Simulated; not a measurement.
Here are 2 structures of PdS2, each relaxed with r2SCAN+rVV10. The cells were built from prototypes, so some may not be known phases; spin polarisation is off.

- CdI2 type: it is trigonal, P-3m1 (No. 164); a = 3.560 Å, c = 4.767 Å in the conventional setting, 17.44 Å³ an atom. Around Pd lie 6 S at 2.40 Å; around S lie 3 Pd at 2.40 Å.
- 3R-MoS2 type: the symmetry is R3m (No. 160, trigonal); conventional cell a = 3.445 Å, c = 14.678 Å, 16.76 Å³ an atom. Pd is surrounded by 6 S at 2.44–2.48 Å; S is surrounded by 3 Pd at 2.48 Å; S is surrounded by 3 Pd at 2.44 Å.

Q: Which is lowest in energy with r2SCAN+rVV10, and by how much?

A: Among these cells the lowest with r2SCAN+rVV10 is CdI2 type, 379 meV an atom below the next, 3R-MoS2 type. Other structures, not computed here, could lie lower.

Q: Does the order change among the functionals that relaxed these cells?

A: Not for the lowest cell. PBE-D3(BJ) agrees on the lowest cell. PBE-D3(BJ): CdI2 type 0, 3R-MoS2 type 323 meV an atom.

Q: What gaps does r2SCAN give on these cells?

A: CdI2 type: none (overlap 0.57); 3R-MoS2 type: none (overlap 1.04) (eV; d direct, i indirect).

Q: What gaps does PBE give on these cells?

A: CdI2 type: none (overlap 0.62); 3R-MoS2 type: none (overlap 1.01) (eV; d direct, i indirect).

The runs are scalar-relativistic, without spin-orbit coupling.

Overlapping bands make a metal at that level, for which these meshes are coarse; small forces, stresses and energy differences are uncertain.

Wall time of the runs with 3 atoms in the input: PBE band structure (2 runs), 3.4 to 13 s each; r2SCAN single point (2 runs), 7.5 to 26 s each; PBE-D3(BJ) relaxation (2 runs), 22 s to 2.5 min each; r2SCAN+rVV10 relaxation (2 runs), 47 s to 4.8 min each. They ran on 2 threads of Arm Neoverse V2 (where recorded). The times give a sense of scale, and aren't a controlled comparison. Some hosts were shared, so the times are rough. The program was a development build.
